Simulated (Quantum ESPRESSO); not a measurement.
**BAs (F-43m): the As K absorption edge**

What does one-electron theory with a core hole give for the As K edge of BAs (F-43m)?

Main program and level: Quantum ESPRESSO 7.5; X-ray absorption near-edge structure, plane-wave PAW PBE, one-electron final states by a Lanczos continued fraction.

### Step 1. Starting point

It takes space group F-43m (No. 216, cubic). The conventional cell has a = 4.777 Å, b = 4.777 Å, c = 4.777 Å, α = 90.00°, β = 90.00°, γ = 90.00°. Nearest to As lie 4 B at 2.07 Å. B has 4 As at 2.07 Å nearest. Farther neighbours are not listed.

### Step 2. The field without a hole

The ground state comes first: it tells whether the system has a gap, which decides how the excited electron is treated.

scf.in reads:

```
&control
   calculation='scf', prefix='x', pseudo_dir='../pp', outdir='tmp', tprnfor=.true.
/
&system
   ibrav=0, nat=2, ntyp=2, nbnd=8
   ecutwfc=43, ecutrho=360
   occupations='smearing', smearing='mv', degauss=0.015
/
&electrons
   conv_thr=2.0e-08, electron_maxstep=120
   mixing_beta=0.5
/
ATOMIC_SPECIES
As3 1.0 As.pbe-nx-kjpaw.UPF
B 1.0 B.pbe-n-kjpaw.UPF
CELL_PARAMETERS angstrom
  0.00000000 2.38850000 2.38850000
  2.38850000 0.00000000 2.38850000
  2.38850000 2.38850000 0.00000000
ATOMIC_POSITIONS crystal
As3  0.75000000 0.75000000 0.75000000
B    0.00000000 0.00000000 0.00000000
K_POINTS automatic
10 10 10 0 0 0
```

As.pbe-nx-kjpaw.ld1.in reads:

```
&input
   title='As', zed=33., rel=1, iswitch=3, dft='PBE',
   config='[Ar] 4s2 4p3 3d10 4d-1'
/
&inputp
   file_pseudopw='As.pbe-nx-kjpaw.UPF', author='',
   lpaw=.true.,
   pseudotype=3,
   lloc=2,
   which_augfun='PSQ',
   rmatch_augfun_nc=.true.,
   nlcc=.true.,
   new_core_ps=.true.,
   rcore=1.5,
   tm=.true.,
   lgipaw_reconstruction=.true., use_paw_as_gipaw=.true.
/
5
4S  1  0  2.00  0.00  1.60  1.80  0.0
4S  1  0  0.00  0.40  1.60  1.80  0.0
4P  2  1  3.00  0.00  1.60  2.00  0.0
4P  2  1  0.00  2.00  1.60  2.00  0.0
4D  3  2  -2.00  0.50  2.00  2.00  0.0
```

B.pbe-n-kjpaw.ld1.in reads:

```
&input
   title='B', zed=5., rel=1, iswitch=3, dft='PBE',
   config='[He] 2s2 2p1'
/
&inputp
   file_pseudopw='B.pbe-n-kjpaw.UPF', author='',
   lpaw=.true.,
   pseudotype=3,
   lloc=-1,
   rcloc=1.2,
   which_augfun='PSQ',
   rmatch_augfun_nc=.true.,
   nlcc=.true.,
   new_core_ps=.true.,
   rcore=0.9,
   tm=.true.,
   lgipaw_reconstruction=.true., use_paw_as_gipaw=.true.
/
4
2S  1  0  2.00  0.00  1.00  1.20  0.0
2S  1  0  0.00  3.00  1.00  1.20  0.0
2P  2  1  1.00  0.00  1.00  1.40  0.0
2P  2  1  0.00  1.50  1.00  1.40  0.0
```

Command:

```
$ OMP_NUM_THREADS=1 mpirun --oversubscribe --bind-to none -np 4 pw.x -nk 4 -in scf.in > scf.out
```

The program printed:

```text
     [... banner and references ...]
using ibrav=0 with symmetry is DISCOURAGED, use correct ibrav instead

     G-vector sticks info
     --------------------

     Using Slab Decomposition

     bravais-lattice index     =            0
     lattice parameter (alat)  =       6.3832  a.u.
     unit-cell volume          =     183.9087 (a.u.)^3
     number of atoms/cell      =            2
     number of atomic types    =            2
     number of electrons       =         8.00
     number of Kohn-Sham states=            8
     kinetic-energy cutoff     =      43.0000  Ry
     charge density cutoff     =     360.0000  Ry
     scf convergence threshold =      2.0E-08
     mixing beta               =       0.5000
     number of iterations used =            8  plain     mixing
     Exchange-correlation= SLA  PW   PBX  PBC
                           (   1   4   3   4   0   0   0)

     celldm(1)=   6.383210  celldm(2)=   0.000000  celldm(3)=   0.000000
     celldm(4)=   0.000000  celldm(5)=   0.000000  celldm(6)=   0.000000

     crystal axes: (cart. coord. in units of alat)
               a(1) = (   0.000000   0.707107   0.707107 )
               a(2) = (   0.707107   0.000000   0.707107 )
               a(3) = (   0.707107   0.707107   0.000000 )

     reciprocal axes: (cart. coord. in units 2 pi/alat)
               b(1) = ( -0.707107  0.707107  0.707107 )
               b(2) = (  0.707107 -0.707107  0.707107 )
               b(3) = (  0.707107  0.707107 -0.707107 )

     PseudoPot. #1 for As:     Pseudo is Projector augmented-wave + core cor, Zval =  5.0

     ../pp/B.pbe-n-kjpaw.UPF
     Pseudo is Projector augmented-wave + core cor, Zval =  3.0
     Shape of augmentation charge: PSQ
     Using radial grid of 1059 points,  4 beta functions with:
                l(1) =   0
                l(2) =   0
                l(3) =   1
                l(4) =   1
     Q(r) pseudized with 0 coefficients

     atomic species   valence    mass     pseudopotential
     As3               5.00     1.00000     As( 1.00)
     B                 3.00     1.00000     B ( 1.00)

     24 Sym. Ops. (no inversion) found

   Cartesian axes

     site n.     atom                  positions (alat units)
         1        As3    tau(   1) = (   1.0606602   1.0606602   1.0606602  )
         2        B      tau(   2) = (   0.0000000   0.0000000   0.0000000  )

     number of k points=    47  Marzari-Vanderbilt smearing, width (Ry)=  0.0150
                       cart. coord. in units 2pi/alat
        k(    1) = (   0.0000000   0.0000000   0.0000000), wk =   0.0020000
        k(    2) = (   0.0707107   0.0707107  -0.0707107), wk =   0.0160000
        k(    3) = (   0.1414214   0.1414214  -0.1414214), wk =   0.0160000
        k(    4) = (   0.2121320   0.2121320  -0.2121320), wk =   0.0160000
        k(    5) = (   0.2828427   0.2828427  -0.2828427), wk =   0.0160000
[...]
k(   45) = (  -0.1414214  -0.4242641   0.7071068), wk =   0.0480000
        k(   46) = (  -0.0707107  -0.3535534   0.6363961), wk =   0.0480000
        k(   47) = (  -0.7071068   0.2828427   0.0000000), wk =   0.0240000

     Dense  grid:    21187 G-vectors     FFT dimensions: (  40,  40,  40)

     Smooth grid:     6975 G-vectors     FFT dimensions: (  27,  27,  27)

     Initial potential from superposition of free atoms

     starting charge       7.9995, renormalised to       8.0000
     Starting wfcs are    8 randomized atomic wfcs
     Checking if some PAW data can be deallocated...

     per-process dynamical memory:    21.4 Mb

     Self-consistent Calculation

     iteration #  1     ecut=    43.00 Ry     beta= 0.50
     Davidson diagonalization with overlap
     ethr =  1.00E-02,  avg # of iterations =  3.1

     total energy              =    -187.42443700 Ry
     estimated scf accuracy    <       0.15287520 Ry

     iteration #  2     ecut=    43.00 Ry     beta= 0.50
[...]
estimated scf accuracy    <       0.00000007 Ry

     iteration #  7     ecut=    43.00 Ry     beta= 0.50
     Davidson diagonalization with overlap
     ethr =  9.09E-10,  avg # of iterations =  2.0

     WARNING: integrated charge=     8.00000178, expected=     8.00000000

     total energy              =    -187.45265919 Ry
     estimated scf accuracy    <       0.00000002 Ry

     iteration #  8     ecut=    43.00 Ry     beta= 0.50
     Davidson diagonalization with overlap
     ethr =  2.50E-10,  avg # of iterations =  1.0

     End of self-consistent calculation

          k = 0.0000 0.0000 0.0000 (   893 PWs)   bands (ev):

    -6.7488   8.6436   8.6436   8.6436  11.9488  11.9488  11.9488  13.4319

          k = 0.0707 0.0707-0.0707 (   887 PWs)   bands (ev):

    -6.5848   7.2482   8.3441   8.3441  12.1033  12.3486  12.3486  14.3169

          k = 0.1414 0.1414-0.1414 (   887 PWs)   bands (ev):

    -6.1011   4.8829   7.7743   7.7743  11.8917  13.0689  13.0689  15.9715

          k = 0.2121 0.2121-0.2121 (   887 PWs)   bands (ev):

    -5.3347   2.5942   7.2720   7.2720  11.6143  13.4659  13.4659  17.2650

          k = 0.2828 0.2828-0.2828 (   869 PWs)   bands (ev):

    -4.4192   0.7237   6.9508   6.9508  11.4252  13.4824  13.4824  17.6983

          k =-0.3536-0.3536 0.3536 (   886 PWs)   bands (ev):

[...]
k = 0.1414-0.0000 0.0000 (   889 PWs)   bands (ev):

[...]
k = 0.2121 0.0707-0.0707 (   889 PWs)   bands (ev):

[...]
k =-0.2828-0.4243 0.4243 (   871 PWs)   bands (ev):

[...]
k =-0.2121-0.3536 0.3536 (   872 PWs)   bands (ev):

[...]
k =-0.1414-0.2828 0.2828 (   879 PWs)   bands (ev):

[...]
k =-0.0707-0.2121 0.2121 (   883 PWs)   bands (ev):

[...]
k = 0.0000-0.1414 0.1414 (   895 PWs)   bands (ev):

[...]
k = 0.2828-0.0000 0.0000 (   869 PWs)   bands (ev):

[...]
k = 0.0000-0.2828 0.2828 (   871 PWs)   bands (ev):

[...]
k = 0.4950 0.0707-0.0707 (   873 PWs)   bands (ev):

[...]
k = 0.5657-0.0000 0.0000 (   886 PWs)   bands (ev):

[...]
k = 0.0000-0.5657 0.5657 (   870 PWs)   bands (ev):

[...]
k =-0.7071 0.0000 0.0000 (   846 PWs)   bands (ev):

[...]
k = 0.2828 0.1414 0.0000 (   877 PWs)   bands (ev):

[...]
k = 0.3536 0.2121-0.0707 (   876 PWs)   bands (ev):

[...]
k = 0.4243 0.1414-0.0000 (   872 PWs)   bands (ev):

[...]
k = 0.0000-0.2828 0.4243 (   882 PWs)   bands (ev):

[...]
k =-0.0000-0.4243 0.5657 (   875 PWs)   bands (ev):

[...]
k =-0.7071 0.1414 0.0000 (   874 PWs)   bands (ev):

[...]
k =-0.1414-0.4243 0.7071 (   878 PWs)   bands (ev):

    -3.0404   1.0173   3.1857   4.4900  13.0994  14.0220  14.8196  18.4069

          k =-0.0707-0.3536 0.6364 (   880 PWs)   bands (ev):

    -2.6297   0.6540   2.9553   4.1501  13.4192  14.4282  15.6292  16.7556

          k =-0.7071 0.2828 0.0000 (   880 PWs)   bands (ev):

    -2.4217   0.5253   3.3015   3.5380  13.2047  13.5637  16.5347  16.6599

     the Fermi energy is     9.3494 ev

     WARNING: integrated charge=     8.00000178, expected=     8.00000000

!    total energy              =    -187.45265919 Ry
     total all-electron energy =     -4571.659366 Ry
     estimated scf accuracy    <          6.8E-10 Ry
     smearing contrib. (-TS)   =       0.00000002 Ry
     internal energy E=F+TS    =    -187.45265921 Ry

     The total energy is F=E-TS. E is the sum of the following terms:
     one-electron contribution =       7.01469633 Ry
     hartree contribution      =       1.24153217 Ry
     xc contribution           =     -14.47922588 Ry
     ewald contribution        =     -19.93341868 Ry
     one-center paw contrib.   =    -161.29624315 Ry

     convergence has been achieved in   8 iterations

     Forces acting on atoms (cartesian axes, Ry/au):

     atom    1 type  1   force =    -0.00000000    0.00000000    0.00000000
     atom    2 type  2   force =     0.00000000    0.00000000   -0.00000000

     Total force =     0.000000     Total SCF correction =     0.000000

     XML data file, charge density, pseudopotentials, collected wavefunctions

=------------------------------------------------------------------------------=
   JOB DONE.
=------------------------------------------------------------------------------=
```

The job ended after 1.9 s (4 MPI ranks of AMD EPYC 9R45, shared host; peak memory 0.06 GiB; 6.8 s of CPU time).

Absorbing atoms carry a label of their own (element plus a letter or digit), as the spectrum program needs them as separate species.

The mesh shows a gap of 1.17 eV, so the hole is first treated in a charged cell, without the excited electron.

### Step 3. Spectrum without a core hole, As atom 1

This cheap baseline ignores the attraction of the hole: it shows the absorber's empty states as they are in the ground state.

The absorber has 4 B at 2.07 Å (tetrahedral, site symmetry -43m).

xspectra.in reads:

```
&input_xspectra
   calculation='xanes_dipole', edge='K'
   prefix='x', outdir='tmp', xiabs=1, xe0=9.2279
   xonly_plot=.false., x_save_file='xanes.sav'
   xniter=3000, xcheck_conv=20, xerror=0.005
   xcoordcrys=.false., xepsilon(1)=1, xepsilon(2)=0, xepsilon(3)=0
/
&plot
   xnepoint=501, xemin=-10, xemax=70, terminator=.true., cut_occ_states=.true.
   xgamma=0.4
/
&pseudos
   filecore='../As.wfc'
/
&cut_occ
   cut_desmooth=0.1, cut_stepl=0.05, cut_stepu=0.05, cut_ierror=1e-5
/
6 6 6 0 0 0
```

Command:

```
$ OMP_NUM_THREADS=1 mpirun --oversubscribe --bind-to none -np 4 xspectra.x -nk 4 -in xspectra.in > xspectra.out
```

The program printed:

```text
     [... banner and references ...]
Reading input_file

     calculation: xanes_dipole

     xepsilon  [cartesian coordinates]:   1.000000   0.000000   0.000000

     xonly_plot: FALSE
        => complete calculation: Lanczos + spectrum plot

     filecore (core-wavefunction file): ../As.wfc

     main plot parameters:
        cut_occ_states: TRUE
        gamma_mode:  constant
        -> using xgamma [eV]:  0.40
        xemin [eV]: -10.00
        xemax [eV]:  70.00
        xnepoint:  501
        xe0 [eV]:   9.227900 (energy zero read in input file)

[...]
x_save_file name:
     ->  xanes.sav
     x_save_file version:  2

     ... End STEP 1 ...

     ... Begin STEP 2 ...

     The spectrum is calculated using the following parameters:
        xe0 [eV]:    9.2279
        the occupied states are elimintate from the spectrum
        xemin [eV]: -10.00
        xemax [eV]:  70.00
        xnepoint:  501
        constant broadening parameter [eV]:    0.400
        Core level energy [eV]: -0.1187E+05
         (from electron binding energy of neutral atoms in X-ray data booklet)

     Cross-section successfully written in xanes.dat

     ... End STEP 2 ...

                                END JOB XSpectra
```

It took 4.3 s on 4 MPI ranks; peak memory 0.07 GiB.

The core hole lives too briefly for so narrow a line (tabulated full width 2.1 eV). The run keeps xgamma small, and the tables are broadened afterwards: Lorentzian half width 1.07 eV up to 4 eV, rising linearly to 1.75 eV at 25 eV (not a setting of the program: the run's 0.4 eV curve was folded afterwards with a further Lorentzian).

The As K spectrum, As atom 1, no core hole (energy from the lowest empty level; intensity scaled to a mean of 1 over the first 20 eV; folded afterwards to Lorentzian half width 1.07 eV up to 4 eV, rising linearly to 1.75 eV at 25 eV; the points at xe0, where the cut of filled states can leave a spike, are interpolated):

| E (eV) | intensity |
| --- | --- |
| -2.00 | 0.11 |
| -1.25 | 0.14 |
| -0.50 | 0.19 |
| 0.25 | 0.28 |
| 1.00 | 0.40 |
| 1.75 | 0.56 |
| 2.50 | 0.77 |
| 3.25 | 1.00 |
| 4.00 | 1.26 |
| 4.75 | 1.35 |
| 5.50 | 1.20 |
| 6.25 | 1.07 |
| 7.00 | 1.15 |
| 7.75 | 1.33 |
| 8.50 | 1.22 |
| 9.25 | 0.97 |
| 10.00 | 0.87 |
| 10.75 | 0.88 |
| 11.50 | 0.89 |
| 12.25 | 0.94 |
| 13.00 | 1.02 |
| 13.75 | 1.16 |
| 14.50 | 1.40 |
| 15.25 | 1.57 |
| 16.00 | 1.39 |
| 16.75 | 1.08 |
| 17.50 | 0.88 |
| 18.25 | 0.77 |
| 19.00 | 0.69 |
| 19.75 | 0.68 |
| 20.50 | 0.73 |
| 21.25 | 0.76 |
| 22.00 | 0.71 |
| 22.75 | 0.67 |
| 23.50 | 0.68 |
| 24.25 | 0.69 |
| 25.00 | 0.69 |
| 25.75 | 0.68 |
| 26.50 | 0.68 |
| 27.25 | 0.67 |
| 28.00 | 0.66 |
| 28.75 | 0.65 |
| 29.50 | 0.65 |
| 30.25 | 0.64 |
| 31.00 | 0.64 |
| 31.75 | 0.61 |

Main maxima below 30 eV (height): 4.6 eV (1.36), 8.0 eV (1.34), 15.2 eV (1.57) and 21.1 eV (0.76). A K edge sees empty p states on the absorber.

### Step 4. Supercell without a hole, the energy reference

The photon energy needs a difference of total energies, so the cell and mesh of the coming hole run are first run without a hole.

scf.in reads:

```
&control
   calculation='scf', prefix='x', pseudo_dir='../pp', outdir='tmp', tprnfor=.true.
/
&system
   ibrav=0, nat=12, ntyp=2, nbnd=28
   ecutwfc=43, ecutrho=360
   occupations='fixed'
/
&electrons
   conv_thr=1.2e-07, electron_maxstep=120
   mixing_beta=0.5
/
ATOMIC_SPECIES
As 1.0 As.pbe-nx-kjpaw.UPF
B 1.0 B.pbe-n-kjpaw.UPF
CELL_PARAMETERS angstrom
  -2.38850000 -2.38850000 -4.77700000
  -2.38850000 -2.38850000 4.77700000
  -2.38850000 4.77700000 2.38850000
ATOMIC_POSITIONS crystal
As   0.87500000 0.62500000 0.00000000
As   0.54166667 0.62500000 0.33333333
As   0.37500000 0.12500000 0.00000000
As   0.20833333 0.62500000 0.66666667
As   0.04166667 0.12500000 0.33333333
As   0.70833333 0.12500000 0.66666667
B    0.00000000 0.00000000 0.00000000
B    0.66666667 0.00000000 0.33333333
B    0.50000000 0.50000000 0.00000000
B    0.33333333 0.00000000 0.66666667
B    0.16666667 0.50000000 0.33333333
B    0.83333333 0.50000000 0.66666667
K_POINTS automatic
4 3 4 0 0 0
```

Command:

```
$ OMP_NUM_THREADS=1 mpirun --oversubscribe --bind-to none -np 4 pw.x -nk 4 -in scf.in > scf.out
```

The program printed:

```text
     [... banner and references ...]
[banner, memory and clock lines left out]
Found identity + ( -0.3333  0.0000  0.3333) symmetry
     This is a supercell, fractional translations are disabled
     using ibrav=0 with symmetry is DISCOURAGED, use correct ibrav instead

     G-vector sticks info

     bravais-lattice index     =            0
     lattice parameter (alat)  =      11.0560  a.u.
     unit-cell volume          =    1103.4524 (a.u.)^3
     number of atoms/cell      =           12
[...]
Forces acting on atoms (cartesian axes, Ry/au):

     atom    1 type  1   force =    -0.00011049   -0.00011049    0.00036458
     atom    2 type  1   force =    -0.00011359   -0.00010840    0.00036986
     atom    3 type  1   force =    -0.00010806   -0.00010806    0.00036080
[...]
atom   11 type  2   force =     0.00010780    0.00010884   -0.00036531
     atom   12 type  2   force =     0.00010884    0.00010780   -0.00036531

     Total force =     0.001377     Total SCF correction =     0.000068

     XML data file, charge density, pseudopotentials, collected wavefunctions
[key lines of the parts left out:]
!    total energy              =   -1124.71552589 Ry
convergence has been achieved in   8 iterations
```

The job ended after 8.3 s (4 MPI ranks; peak memory 0.17 GiB).

Reference energy: -373203.561 eV with the cores included.

[end of part 1 of 3]

[Banner, clock and machine lines of the logs are left out without a mark of their own.]

[Logs are printed without paths, hosts, clocks, repeated set-up lines and the standing remarks that a program may print on its own settings, such as how far it seeks lower states.]

[Hosts, paths, dates, database ids (printed as entryN), source tags and the programs' standing remarks are cut or masked in the printed files.]

[Lists of maxima count a maximum above −3 eV only where it reaches 4 % of the highest in the window and stands out from its surroundings by 2 % of it (1.5 % where it reaches 55 %); shoulders and weaker maxima are passed over, and of the rest the first, up to two pre-edge ones and the few strongest are named.]
